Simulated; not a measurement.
Input

```yaml
crystal:
  lattice:
    - [0.0, 2.6763603914, 2.6763603914]
    - [2.6763603914, 0.0, 2.6763603914]
    - [2.6763603914, 2.6763603914, 0.0]
  atoms:
    - { symbol: Cr, position: [0.125, 0.125, 0.125] }
    - { symbol: Cr, position: [0.875, 0.875, 0.875] }
hamiltonian:
  xc: rpbe
  pseudopotentials:
    kind: paw
    paw:
      Cr: "pseudopotentials/Cr.paw"
basis:
  ecutwfc: 420
  fft_grid_basis: typed
kpoints:
  mp_grid: { grid: [12, 12, 12], shift: [0, 0, 0] }
magnetization:
  spin_polarized: false
scf:
  occupations: { method: fermi_dirac, width: 0.1 }
  lower_state_search: "off"
output:
  stress: true
```

Output

```
Engine: dft, aarch64-unknown-linux-gnu
Pseudopotentials: kind: paw
Pseudopotential: Cr, paw, valence charge 14, recommended cutoff 420 eV (normal) 
Functional definition: RPBE
  parameter kappa = 0.804
  parameter beta = 0.06672455060314922
  exchange = rpbe_x(kappa = kappa, mu = beta*pi^2/3)
  correlation = pbe_c(beta = beta)
Crystal: 2 atoms, lattice volume = 38.341 Å³
Basis set: ecut = 420 eV, 749 PW (Γ)
Bands: 18, of which v1, the nominal top of the filled ones, is band 14 counted from 1 (13 counted from 0)
Symmetry: 48 space group operations
Space group: Fd-3m (ITA 227), of the structure as read, at distance tolerance 3.4e-5 Å
k-points: 72 of 1728
Non-local potential: Cr, projectors of the file, l = 0: 3, l = 1: 2, l = 2: 3, l = 3: 1
PAW form: soft (Blöchl's): semilocal exchange-correlation on the pseudo side does not see the compensation charge
PAW frozen core: Cr, regenerated for the run's functional, and the local potential with it (the file was generated under x = pbe(κ = 0.804, μ = 0.2195149727645171), c = pbe(β = 0.06672455060314922))
PAW one-centre angular grid: Cr, 590 points (default); XC on 64 Gauss nodes
Initial density: superposition of atomic densities (neutral atoms: chi_scale 0, normalization atom), corrected by the library's trained network
Initial wavefunctions: pseudopotential atomic-orbital guess
Functional: x = rpbe, c = pbe(β = 0.06672455060314922)
SCF iter   1: F=—  HF=-6760.141320 eV  |F-HF|=—  |Δ(HF+E_count)|=         —  Δρ=4.28e-3  dr2=5.15e-3  ethr=1.77e-3  ⟨swp⟩=3.1  Hψ=4950  notcnv=0
SCF iter   2: F=—  HF=-6760.143533 eV  |F-HF|=—  |Δ(HF+E_count)|=   2.21e-3  Δρ=2.56e-3  dr2=2.40e-3  ethr=1.84e-5  ⟨swp⟩=2.0  Hψ=2081  notcnv=0
SCF iter   3: F=—  HF=-6760.144454 eV  |F-HF|=—  |Δ(HF+E_count)|=   9.21e-4  Δρ=8.56e-4  dr2=3.20e-4  ethr=8.58e-6  ⟨swp⟩=1.4  Hψ=1342  notcnv=0
SCF iter   4: F=—  HF=-6760.144482 eV  |F-HF|=—  |Δ(HF+E_count)|=   2.83e-5  Δρ=3.55e-4  dr2=6.49e-5  ethr=1.14e-6  ⟨swp⟩=2.8  Hψ=2345  notcnv=0
SCF iter   5: F=—  HF=-6760.144487 eV  |F-HF|=—  |Δ(HF+E_count)|=   4.70e-6  Δρ=8.14e-5  dr2=1.33e-6  ethr=2.32e-7  ⟨swp⟩=2.0  Hψ=1757  notcnv=0
SCF iter   6: F=—  HF=-6760.144488 eV  |F-HF|=—  |Δ(HF+E_count)|=   1.23e-6  Δρ=2.23e-5  dr2=1.21e-7  ethr=4.76e-9  ⟨swp⟩=2.0  Hψ=1711  notcnv=0
SCF iter   7: F=-6760.144488 eV  HF=-6760.144488 eV  |F-HF|=4.84e-9  |Δ(HF+E_count)|=   1.29e-7  Δρ=3.85e-6  dr2=3.22e-9  ethr=3.57e-10  ⟨swp⟩=3.9  Hψ=3834  notcnv=0
SCF 1 converged in 7 iterations: F = -6760.144488 eV  dr2 = 3.22e-9
SCF converged after 7 iterations
Free energy (F): -6760.144488 eV
Harris-Foulkes:  -6760.144488 eV  (|F-HF|=4.84e-9)
Internal energy: -6759.985302 eV  (E = F + TS)
E sigma→0 (E₀):  -6760.064895 eV
Entropy (-TS):   -0.159187 eV (-79.593 meV/atom)
Fermi energy:    10.026705 eV
--- Per-component energies (eV) ---
  E_band       = -525.269015
  E_kinetic    = 684.562015
  E_local      = -3641.789542  (includes V_loc(G=0)·N_el)
  E_nonlocal   = 164.526094
  E_hartree    = 1553.464573
  E_xc         = -274.842914
  E_vxc        = -349.490218  (∫ρ·V_xc dr)
  E_paw        = -2405.506201  (= ΣΔE_a)
  E_vpaw       = -490.008071  (= ΣTr[D̂ρ^β])
  E_aug_tail   = 0.000666  (compensation charges beyond the density's cutoff)
  E_ewald      = -2840.298440
  E_core_change = -0.101553  (= ΣΔE_core)
  E_smearing   = -0.159187  (= −TS)
  E_closure    = -0.000000  (closes the sum)
  Σ components = -6760.144488   (vs F -6760.144488, Δ=0.00e0)
--- Stress (GPa, compression-positive) ---
       -8.553975      -0.000000      -0.000000
        0.000000      -8.553975       0.000000
       -0.000000       0.000000      -8.553975
  P = ⅓ Tr σ = -8.5540 GPa (-85.540 kbar)
```

The RPBE equation of state behind this (2 atoms in its input) took 1.3 s (wall time) on 2 threads (processor not recorded). The program was a development build.
